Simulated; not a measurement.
## Migration: Zn started in the widest void in zincblende GaP, 65 atoms, charge +2

All numbers below come from DFT, PBEsol, PAW, plane waves.

Command:

```sh
dft run in.yaml --threads 8 --pin off --max-ram 118750MiB --runs-dir r --events-out ev --progress --plain --backend cuda --devices 0, --max-vram 170GiB
```

The input less its lattice and atoms:

```yaml
crystal:
  symmetry: { detect: false }
kpoints:
  mp_grid: { grid: [1, 1, 1], shift: [0.25, 0.25, 0.25] }
hamiltonian:
  xc: pbesol
total_charge: 2
scf:
  occupations: { method: fermi_dirac, width: 0.01 }
neb:
  images: 5
  f_tol: 0.06
  max_iterations: 90
  relax_end_points: true
```

First end, relaxed:

```
Ga P Zn
1.0
    10.87698    0.00000    0.00000
     0.00000   10.87698    0.00000
     0.00000    0.00000   10.87698
Ga P Zn
32 32 1
Direct
  0.99896 0.99920 0.99943
  0.99794 0.99806 0.49825
  0.99780 0.49794 0.99833
  0.00003 0.50133 0.50162
  0.49770 0.99804 0.99839
  0.50121 0.00008 0.50166
  0.50112 0.50138 0.00051
  0.51125 0.51145 0.51189
  0.24764 0.24788 0.99972
  0.24076 0.24080 0.50909
  0.25066 0.75161 0.99821
  0.24834 0.74998 0.50207
  0.75133 0.25097 0.99819
  0.74983 0.24852 0.50201
  0.75013 0.75034 0.00020
  0.75271 0.75280 0.49877
  0.24767 0.99936 0.24824
  0.25076 0.99803 0.75177
  0.24043 0.50897 0.24094
  0.24834 0.50167 0.75036
  0.75133 0.99804 0.25119
  0.75012 0.99993 0.75060
  0.74974 0.50168 0.24884
  0.75263 0.49855 0.75308
  0.99916 0.24790 0.24817
  0.99778 0.25090 0.75177
  0.99771 0.75156 0.25115
  0.99973 0.75036 0.75060
  0.50866 0.24061 0.24110
  0.50154 0.24851 0.75037
  0.50152 0.75004 0.24883
  0.49836 0.75279 0.75316
  0.12361 0.12378 0.12412
  0.11902 0.11922 0.62988
  0.11886 0.62976 0.11932
  0.12414 0.62539 0.62574
  0.62950 0.11916 0.11936
  0.62521 0.12433 0.62571
  0.62522 0.62542 0.12464
  0.63256 0.63275 0.63296
  0.37408 0.37429 0.12547
  0.37528 0.37545 0.62443
  0.37446 0.87438 0.12579
  0.37486 0.87491 0.62450
  0.87417 0.37469 0.12579
  0.87477 0.37503 0.62445
  0.87459 0.87482 0.12482
  0.87531 0.87551 0.62597
  0.37416 0.12505 0.37458
  0.37448 0.12549 0.87472
  0.37522 0.62409 0.37573
  0.37483 0.62417 0.87527
  0.87422 0.12549 0.37499
  0.87462 0.12457 0.87505
  0.87477 0.62413 0.37528
  0.87528 0.62572 0.87576
  0.12500 0.37433 0.37453
  0.12527 0.37466 0.87469
  0.12529 0.87432 0.37499
  0.12435 0.87486 0.87503
  0.62383 0.37541 0.37576
  0.62398 0.37507 0.87522
  0.62404 0.87494 0.37530
  0.62550 0.87548 0.87579
  0.37673 0.37720 0.37695
```

The last end differs by the jump below and was relaxed too.

Atom 65 (Zn) jumps. The converged band:

| image | path length (Å) | energy (eV) | x of the mover (Å) | y (Å) | z (Å) |
| --- | --- | --- | --- | --- | --- |
| 0 | 0.00 | 0.000 | 4.098 | 4.103 | 4.100 |
| 1 | 0.43 | 0.031 | 4.285 | 4.289 | 3.897 |
| 2 | 0.85 | 0.064 | 4.512 | 4.515 | 3.658 |
| 3 | 1.29 | 0.010 | 4.753 | 4.756 | 3.410 |
| 4 | 1.72 | -0.132 | 4.995 | 4.997 | 3.163 |
| 5 | 2.16 | -0.363 | 5.232 | 5.234 | 2.922 |
| 6 | 2.59 | -0.493 | 5.429 | 5.431 | 2.720 |

Highest image (2):

```
Ga P Zn
1.0
    10.87698    0.00000    0.00000
     0.00000   10.87698    0.00000
     0.00000    0.00000   10.87698
Ga P Zn
32 32 1
Direct
  0.99888 0.99908 0.99866
  0.00107 0.00126 0.49992
  0.99712 0.49825 0.99830
  0.99813 0.50053 0.50098
  0.49806 0.99732 0.99831
  0.50032 0.99833 0.50098
  0.50094 0.50113 0.00029
  0.50973 0.50990 0.52185
  0.24351 0.24371 0.99967
  0.25172 0.25191 0.49819
  0.25180 0.75382 0.99601
  0.24415 0.75035 0.50643
  0.75361 0.25199 0.99601
  0.75014 0.24435 0.50643
  0.74938 0.74957 0.00106
  0.75458 0.75478 0.49803
  0.24837 0.99769 0.24965
  0.24978 0.00134 0.74839
  0.22966 0.50895 0.24145
  0.24887 0.50032 0.75238
  0.75201 0.99778 0.25079
  0.75060 0.99948 0.75113
  0.75018 0.50161 0.24928
  0.75248 0.49909 0.75328
  0.99749 0.24857 0.24965
  0.00114 0.24997 0.74839
  0.99758 0.75221 0.25079
  0.99929 0.75081 0.75113
  0.50874 0.22988 0.24147
  0.50013 0.24907 0.75238
  0.50142 0.75037 0.24928
  0.49889 0.75268 0.75328
  0.12168 0.12187 0.12684
  0.12710 0.12731 0.62214
  0.11803 0.63313 0.11595
  0.12220 0.62281 0.62786
  0.63291 0.11824 0.11596
  0.62261 0.12240 0.62786
  0.62426 0.62446 0.12572
  0.63495 0.63516 0.63275
  0.37249 0.37269 0.12263
  0.37591 0.37612 0.62740
  0.37479 0.87432 0.12582
  0.37455 0.87428 0.62520
  0.87412 0.37499 0.12582
  0.87408 0.37475 0.62520
  0.87451 0.87472 0.12422
  0.87694 0.87714 0.62569
  0.37556 0.12249 0.37358
  0.37399 0.12458 0.87572
  0.37317 0.62739 0.37706
  0.37521 0.62445 0.87521
  0.87365 0.12483 0.37581
  0.87667 0.12515 0.87294
  0.87494 0.62481 0.37479
  0.87477 0.62596 0.87602
  0.12230 0.37577 0.37357
  0.12438 0.37418 0.87572
  0.12463 0.87385 0.37581
  0.12496 0.87687 0.87294
  0.62719 0.37337 0.37706
  0.62425 0.37542 0.87521
  0.62461 0.87514 0.37479
  0.62576 0.87497 0.87603
  0.41484 0.41509 0.33633
```

Task: What are the barriers forward and back?

Result: 0.064 eV forward and 0.557 eV back, at the single k point (¼, ¼, ¼) without its symmetry partners and without charge corrections. The two differ because the ends are different sites or relaxed into different distortions; from the lower end the barrier is the larger one. The one k point singles out an axis, so the ends can be distorted along it and jumps that symmetry makes equal can differ. The highest image climbed; that it is a first-order saddle isn't proved.

Time: 21 s of wall time on one NVIDIA GB200 with 8 processor threads, on a host shared with other runs; peak host memory 2.9 GiB.
